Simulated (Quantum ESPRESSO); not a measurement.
# MgSe (P-6m2) in Quantum ESPRESSO: a series of runs, part 4 of 4

Quantum ESPRESSO 7.5.

### 5 Band structure, PBE

File pw.in:

```
&CONTROL
  calculation = 'scf'
  prefix = 'pwscf'
  outdir = './tmp'
  pseudo_dir = './pseudo'
  tprnfor = .true.
  tstress = .true.
  disk_io = 'low'
/
&SYSTEM
  ibrav = 0
  nat = 2
  ntyp = 2
  ecutwfc = 70
  nbnd = 20
  occupations = 'smearing'
  smearing = 'fd'
  degauss = 0.00367493
/
&ELECTRONS
  conv_thr = 4d-10
  electron_maxstep = 120
  mixing_beta = 0.5
/
ATOMIC_SPECIES
Mg    24.3050 12_Mg_10_1.9_2.0_pbe_v1.0.upf
Se    78.9710 34_Se_16_1.9_2.1_pbe_n_v1.0.upf
CELL_PARAMETERS angstrom
   4.4902595100    0.0000000000    0.0000000000
  -2.2451297500    3.8886788000    0.0000000000
   0.0000000000    0.0000000000    2.7588116000
ATOMIC_POSITIONS angstrom
Mg     0.0000000000    0.0000000000    0.0000000000
Se     2.2451297791    1.2962262537    1.3794058000
K_POINTS automatic
7 7 10 0 0 0
```

File pp_density.in:

```
&INPUTPP
  prefix = 'pwscf'
  outdir = './tmp'
  filplot = 'density.dat'
  plot_num = 0
/
&PLOT
  nfile = 1
  filepp(1) = 'density.dat'
  iflag = 3
  output_format = 6
  fileout = 'density.cube'
/
```

File pp_potential.in:

```
&INPUTPP
  prefix = 'pwscf'
  outdir = './tmp'
  filplot = 'potential.dat'
  plot_num = 11
/
&PLOT
  nfile = 1
  filepp(1) = 'potential.dat'
  iflag = 3
  output_format = 6
  fileout = 'potential.cube'
/
```

File pp_elf.in:

```
&INPUTPP
  prefix = 'pwscf'
  outdir = './tmp'
  filplot = 'elf.dat'
  plot_num = 8
/
&PLOT
  nfile = 1
  filepp(1) = 'elf.dat'
  iflag = 3
  output_format = 6
  fileout = 'elf.cube'
/
```

File bands.in:

```
&CONTROL
  calculation = 'bands'
  prefix = 'pwscf'
  outdir = './tmp'
  pseudo_dir = './pseudo'
  disk_io = 'low'
  verbosity = 'high'
/
&SYSTEM
  ibrav = 0
  nat = 2
  ntyp = 2
  ecutwfc = 70
  nbnd = 20
  occupations = 'smearing'
  smearing = 'fd'
  degauss = 0.00367493
/
&ELECTRONS
  conv_thr = 1d-08
  electron_maxstep = 120
  mixing_beta = 0.5
  diago_full_acc = .true.
/
ATOMIC_SPECIES
Mg    24.3050 12_Mg_10_1.9_2.0_pbe_v1.0.upf
Se    78.9710 34_Se_16_1.9_2.1_pbe_n_v1.0.upf
CELL_PARAMETERS angstrom
   4.4902595100    0.0000000000    0.0000000000
  -2.2451297500    3.8886788000    0.0000000000
   0.0000000000    0.0000000000    2.7588116000
ATOMIC_POSITIONS angstrom
Mg     0.0000000000    0.0000000000    0.0000000000
Se     2.2451297791    1.2962262537    1.3794058000
K_POINTS crystal
60
 0.0000000000  0.0000000000  0.0000000000 1
 0.1000000000  0.0000000000  0.0000000000 1
 0.2000000000  0.0000000000  0.0000000000 1
 0.3000000000  0.0000000000  0.0000000000 1
 0.4000000000  0.0000000000  0.0000000000 1
 0.5000000000  0.0000000000  0.0000000000 1
 0.4444444444  0.1111111111  0.0000000000 1
 0.3888888889  0.2222222222  0.0000000000 1
 0.3333333333  0.3333333333  0.0000000000 1
 0.2777777778  0.2777777778  0.0000000000 1
 0.2222222222  0.2222222222  0.0000000000 1
 0.1666666667  0.1666666667  0.0000000000 1
 0.1111111111  0.1111111111  0.0000000000 1
 0.0555555556  0.0555555556  0.0000000000 1
 0.0000000000  0.0000000000  0.0000000000 1
 0.0000000000  0.0000000000  0.0625000000 1
 0.0000000000  0.0000000000  0.1250000000 1
 0.0000000000  0.0000000000  0.1875000000 1
 0.0000000000  0.0000000000  0.2500000000 1
 0.0000000000  0.0000000000  0.3125000000 1
 0.0000000000  0.0000000000  0.3750000000 1
 0.0000000000  0.0000000000  0.4375000000 1
 0.0000000000  0.0000000000  0.5000000000 1
 0.0833333333  0.0000000000  0.5000000000 1
 0.1666666667  0.0000000000  0.5000000000 1
 0.2500000000  0.0000000000  0.5000000000 1
 0.3333333333  0.0000000000  0.5000000000 1
 0.4166666667  0.0000000000  0.5000000000 1
 0.5000000000  0.0000000000  0.5000000000 1
 0.4444444444  0.1111111111  0.5000000000 1
 0.3888888889  0.2222222222  0.5000000000 1
 0.3333333333  0.3333333333  0.5000000000 1
 0.2857142857  0.2857142857  0.5000000000 1
 0.2380952381  0.2380952381  0.5000000000 1
 0.1904761905  0.1904761905  0.5000000000 1
 0.1428571429  0.1428571429  0.5000000000 1
 0.0952380952  0.0952380952  0.5000000000 1
 0.0476190476  0.0476190476  0.5000000000 1
 0.0000000000  0.0000000000  0.5000000000 1
 0.5000000000  0.0000000000  0.5000000000 1
 0.5000000000  0.0000000000  0.4500000000 1
 0.5000000000  0.0000000000  0.4000000000 1
 0.5000000000  0.0000000000  0.3500000000 1
 0.5000000000  0.0000000000  0.3000000000 1
 0.5000000000  0.0000000000  0.2500000000 1
 0.5000000000  0.0000000000  0.2000000000 1
 0.5000000000  0.0000000000  0.1500000000 1
 0.5000000000  0.0000000000  0.1000000000 1
 0.5000000000  0.0000000000  0.0500000000 1
 0.5000000000  0.0000000000  0.0000000000 1
 0.3333333333  0.3333333333  0.0000000000 1
 0.3333333333  0.3333333333  0.0555555556 1
 0.3333333333  0.3333333333  0.1111111111 1
 0.3333333333  0.3333333333  0.1666666667 1
 0.3333333333  0.3333333333  0.2222222222 1
 0.3333333333  0.3333333333  0.2777777778 1
 0.3333333333  0.3333333333  0.3333333333 1
 0.3333333333  0.3333333333  0.3888888889 1
 0.3333333333  0.3333333333  0.4444444444 1
 0.3333333333  0.3333333333  0.5000000000 1
```

Potentials or basis: SPMS 1.0 PBE.

Launch:

```sh
OMP_NUM_THREADS=1 pw.x -in pw.in > pw.out
OMP_NUM_THREADS=1 pp.x -in pp_density.in > pp_density.out
OMP_NUM_THREADS=1 pp.x -in pp_potential.in > pp_potential.out
OMP_NUM_THREADS=1 pp.x -in pp_elf.in > pp_elf.out
OMP_NUM_THREADS=1 pw.x -in bands.in > bands.out
```

pw.out:

```text
This program is part of the open-source Quantum ESPRESSO suite
     for quantum simulation of materials; please cite
[... 9 lines left out ...]
     --------------------
     sticks:   dense  smooth     PW     G-vecs:    dense   smooth      PW
     Sum        1393    1393    421                25779    25779    4191

     Using Slab Decomposition

     bravais-lattice index     =            0
     lattice parameter (alat)  =       8.4854  a.u.
     unit-cell volume          =     325.0814 (a.u.)^3
     number of atoms/cell      =            2
     number of atomic types    =            2
     number of electrons       =        26.00
     number of Kohn-Sham states=           20
     kinetic-energy cutoff     =      70.0000  Ry
     charge density cutoff     =     280.0000  Ry
     scf convergence threshold =      4.0E-10
     mixing beta               =       0.5000
     number of iterations used =            8  plain     mixing
     Exchange-correlation= PBE
                           (   1   4   3   4   0   0   0)

     celldm(1)=   8.485361  celldm(2)=   0.000000  celldm(3)=   0.000000
     celldm(4)=   0.000000  celldm(5)=   0.000000  celldm(6)=   0.000000

     crystal axes: (cart. coord. in units of alat)
               a(1) = (   1.000000   0.000000   0.000000 )
               a(2) = (  -0.500000   0.866025   0.000000 )
               a(3) = (   0.000000   0.000000   0.614399 )

     reciprocal axes: (cart. coord. in units 2 pi/alat)
               b(1) = (  1.000000  0.577350 -0.000000 )
               b(2) = (  0.000000  1.154701  0.000000 )
               b(3) = (  0.000000 -0.000000  1.627606 )

     PseudoPot. # 1 for Mg read from file:
     12_Mg_10_1.9_2.0_pbe_v1.0.upf
     Pseudo is Norm-conserving, Zval = 10.0
     Generated using ONCVPSP code by D. R. Hamann
     Using radial grid of 1512 points,  4 beta functions with:
                l(1) =   0
                l(2) =   0
                l(3) =   1
                l(4) =   1

     PseudoPot. # 2 for Se read from file:
     34_Se_16_1.9_2.1_pbe_n_v1.0.upf
     Pseudo is Norm-conserving + core correction, Zval = 16.0
     Generated using ONCVPSP code by D. R. Hamann
     Using radial grid of 1204 points,  6 beta functions with:
                l(1) =   0
                l(2) =   0
                l(3) =   1
                l(4) =   1
                l(5) =   2
                l(6) =   2

     atomic species   valence    mass     pseudopotential
     Mg               10.00    24.30500     Mg( 1.00)
     Se               16.00    78.97100     Se( 1.00)

     12 Sym. Ops. (no inversion) found

   Cartesian axes

     site n.     atom                  positions (alat units)
         1        Mg     tau(   1) = (   0.0000000   0.0000000   0.0000000  )
         2        Se     tau(   2) = (   0.5000000   0.2886751   0.3071996  )

     number of k points=    48  Fermi-Dirac smearing, width (Ry)=  0.0037
                       cart. coord. in units 2pi/alat
        k(    1) = (   0.0000000   0.0000000   0.0000000), wk =   0.0040816
        k(    2) = (   0.0000000   0.0000000   0.1627606), wk =   0.0081633
        k(    3) = (   0.0000000   0.0000000   0.3255213), wk =   0.0081633
        k(    4) = (   0.0000000   0.0000000   0.4882819), wk =   0.0081633
        k(    5) = (   0.0000000   0.0000000   0.6510426), wk =   0.0081633
        k(    6) = (   0.0000000   0.0000000  -0.8138032), wk =   0.0040816
[... 40 lines left out ...]
        k(   47) = (   0.2857143   0.4948717   0.6510426), wk =   0.0489796
        k(   48) = (   0.2857143   0.4948717  -0.8138032), wk =   0.0244898

     Dense  grid:    25779 G-vectors     FFT dimensions: (  45,  45,  27)

     Initial potential from superposition of free atoms

     starting charge      25.9991, renormalised to      26.0000
     Starting wfcs are   14 randomized atomic wfcs +    6 random wfcs

     Self-consistent Calculation

     iteration #  1     ecut=    70.00 Ry     beta= 0.50
     Davidson diagonalization with overlap
     ethr =  1.00E-02,  avg # of iterations =  4.8

     Threshold (ethr) on eigenvalues was too large:
     Diagonalizing with lowered threshold

     Davidson diagonalization with overlap
     ethr =  1.52E-04,  avg # of iterations =  4.0

     total energy              =    -341.72805264 Ry
     estimated scf accuracy    <       0.03952472 Ry

     iteration #  2     ecut=    70.00 Ry     beta= 0.50
     Davidson diagonalization with overlap
     ethr =  1.52E-04,  avg # of iterations =  2.1
[... 36 lines left out ...]
     total energy              =    -341.73506946 Ry
     estimated scf accuracy    <          1.6E-09 Ry

     iteration #  8     ecut=    70.00 Ry     beta= 0.50
     Davidson diagonalization with overlap
     ethr =  6.18E-12,  avg # of iterations =  2.0

     End of self-consistent calculation

          k = 0.0000 0.0000 0.0000 (  3205 PWs)   bands (ev):

   -68.7488 -40.3559 -40.3044 -40.3044 -40.1925 -40.1925 -35.5022 -35.5022
   -35.4516  -6.7838   4.2301   4.2301   5.9787  10.7707  10.7707  10.8049
    13.5727  17.1616  22.5504  22.5505

          k = 0.0000 0.0000 0.1628 (  3230 PWs)   bands (ev):

   -68.7481 -40.3527 -40.3053 -40.3053 -40.1924 -40.1924 -35.5014 -35.5014
   -35.4590  -6.6182   4.3874   4.3874   6.1534   9.2804  10.9481  10.9481
    13.7888  18.5344  20.8376  20.8376
[... 271 lines left out ...]
          k = 0.2857 0.4949-0.8138 (  3224 PWs)   bands (ev):

   -68.7417 -40.3224 -40.3136 -40.3135 -40.1917 -40.1916 -35.5286 -35.4946
   -35.4945  -3.9179   1.8061   4.8688   5.6825   9.3448  10.5255  12.1987
    15.3997  16.3251  17.1885  17.8169

     the Fermi energy is     8.5719 ev

!    total energy              =    -341.73506946 Ry
     estimated scf accuracy    <          1.2E-10 Ry
     smearing contrib. (-TS)   =      -0.00077625 Ry
     internal energy E=F+TS    =    -341.73429321 Ry

     The total energy is F=E-TS. E is the sum of the following terms:
     one-electron contribution =    -216.75680513 Ry
     hartree contribution      =     106.68361220 Ry
     xc contribution           =     -57.39479546 Ry
     ewald contribution        =    -174.26630482 Ry

     convergence has been achieved in   8 iterations

     Forces acting on atoms (cartesian axes, Ry/au):

     atom    1 type  1   force =     0.00000000    0.00000000    0.00000000
     atom    2 type  2   force =     0.00000000    0.00000000    0.00000000

     Total force =     0.000000     Total SCF correction =     0.000000

     Computing stress (Cartesian axis) and pressure

          total   stress  (Ry/bohr**3)                   (kbar)     P=       26.99
  -0.00012360   0.00000000   0.00000000          -18.18        0.00        0.00
   0.00000000  -0.00012360   0.00000000            0.00      -18.18        0.00
   0.00000000   0.00000000   0.00079772            0.00        0.00      117.35

=------------------------------------------------------------------------------=
   JOB DONE.
=------------------------------------------------------------------------------=
```

Wall time 58 s (1 thread of Arm Neoverse V2, shared host); peak memory 0.1 GiB.

What came out:

| Quantity | Value |
| --- | --- |
| Free energy | -4649.5425 eV |
| Pressure | 2.7 GPa |
| Band gap on the k mesh | none (metal or under the smearing width) |

Levels at the corners of the path, in eV from the Fermi level:
| point | band 10 | band 11 | band 12 | band 13 | band 14 | band 15 | band 16 | band 17 |
| --- | --- | --- | --- | --- | --- | --- | --- | --- |
| Γ | -15.36 | -4.34 | -4.34 | -2.59 | 2.20 | 2.20 | 2.23 | 5.00 |
| M | -15.09 | -6.89 | -4.86 | -0.84 | 2.36 | 4.00 | 6.21 | 7.11 |
| K | -15.06 | -6.69 | -5.75 | 1.34 | 2.37 | 3.11 | 3.52 | 8.61 |
| Γ | -15.36 | -4.34 | -4.34 | -2.59 | 2.20 | 2.20 | 2.23 | 5.00 |
| A | -12.70 | -7.18 | -1.98 | -1.98 | 1.06 | 3.44 | 4.58 | 4.58 |
| L | -12.51 | -6.80 | -3.86 | -2.38 | 0.47 | 2.63 | 3.47 | 5.04 |
| H | -12.48 | -6.75 | -3.70 | -2.98 | 0.81 | 1.74 | 3.78 | 7.52 |
| A | -12.70 | -7.18 | -1.98 | -1.98 | 1.06 | 3.44 | 4.58 | 4.58 |
| L | -12.51 | -6.80 | -3.86 | -2.38 | 0.47 | 2.63 | 3.47 | 5.04 |
| M | -15.09 | -6.89 | -4.86 | -0.84 | 2.36 | 4.00 | 6.21 | 7.11 |
| K | -15.06 | -6.69 | -5.75 | 1.34 | 2.37 | 3.11 | 3.52 | 8.61 |
| H | -12.48 | -6.75 | -3.70 | -2.98 | 0.81 | 1.74 | 3.78 | 7.52 |

### 6 Band structure, PBE

pw.in, as its differences from that of step 5:

```diff
@@ -13,4 +13,5 @@
   ntyp = 2
-  ecutwfc = 70
-  nbnd = 20
+  ecutwfc = 55
+  ecutrho = 440
+  nbnd = 9
   occupations = 'smearing'
@@ -25,4 +26,4 @@
 ATOMIC_SPECIES
-Mg    24.3050 12_Mg_10_1.9_2.0_pbe_v1.0.upf
-Se    78.9710 34_Se_16_1.9_2.1_pbe_n_v1.0.upf
+Mg    24.3050 Mg.pbe-n-kjpaw_psl.0.3.0.UPF
+Se    78.9710 Se_pbe_v1.uspp.F.UPF
 CELL_PARAMETERS angstrom
```

bands.in, as its differences from that of step 5:

```diff
@@ -12,4 +12,5 @@
   ntyp = 2
-  ecutwfc = 70
-  nbnd = 20
+  ecutwfc = 55
+  ecutrho = 440
+  nbnd = 9
   occupations = 'smearing'
@@ -25,4 +26,4 @@
 ATOMIC_SPECIES
-Mg    24.3050 12_Mg_10_1.9_2.0_pbe_v1.0.upf
-Se    78.9710 34_Se_16_1.9_2.1_pbe_n_v1.0.upf
+Mg    24.3050 Mg.pbe-n-kjpaw_psl.0.3.0.UPF
+Se    78.9710 Se_pbe_v1.uspp.F.UPF
 CELL_PARAMETERS angstrom
```

Potentials or basis: SSSP 1.3 efficiency PBE.

Launch:

```sh
OMP_NUM_THREADS=1 pw.x -in pw.in > pw.out
OMP_NUM_THREADS=1 pw.x -in bands.in > bands.out
```

Run time: 48 s. Hardware: 1 thread of Arm Neoverse V2, shared host; peak memory 0.23 GiB.

It converged, with:

```yaml
Free_energy: -1051.3836 eV
Pressure: 2.7 GPa
Band_gap_on_the_k_mesh: none (metal or under the smearing width)
```

Stress tensor (GPa, compression positive):
```
-1.85  0.00  0.00
 0.00 -1.85  0.00
 0.00  0.00 11.66
```

Levels at the corners of the path, in eV from the Fermi level:
```tsv
point	band 2	band 3	band 4	band 5	band 6	band 7
Γ	-4.34	-4.34	-2.59	2.21	2.21	2.25
M	-6.89	-4.86	-0.84	2.37	4.00	6.22
K	-6.69	-5.74	1.33	2.39	3.12	3.53
Γ	-4.34	-4.34	-2.59	2.21	2.21	2.25
A	-7.17	-1.97	-1.97	1.06	3.44	4.57
L	-6.80	-3.86	-2.37	0.48	2.62	3.48
H	-6.75	-3.70	-2.98	0.82	1.75	3.77
A	-7.17	-1.97	-1.97	1.06	3.44	4.57
L	-6.80	-3.86	-2.37	0.48	2.62	3.48
M	-6.89	-4.86	-0.84	2.37	4.00	6.22
K	-6.69	-5.74	1.33	2.39	3.12	3.53
H	-6.75	-3.70	-2.98	0.82	1.75	3.77
```

Caveat: some levels on the path didn't converge.

### 7 Overview

```csv
potentials or basis,cutoff (eV),gap on the mesh (eV),pressure (GPa)
PseudoDojo 0.5 SR PBE standard,1170,none,2.8
PseudoDojo 0.5 SR PBE stringent,1415,none,3.0
SG15 PBE 1.2,952,none,2.6
SPMS 1.0 PBE,952,none,2.7
SSSP 1.3 efficiency PBE,748,none,2.7
```

Alike in all rows: task band structure; level PBE; no spin polarisation; cell as given; k mesh 7 × 7 × 10; smearing fermi-dirac 0.05 eV.

Caveats: some levels on the path didn't converge (some runs).

Absolute energies hang on the potentials; compare differences alone.
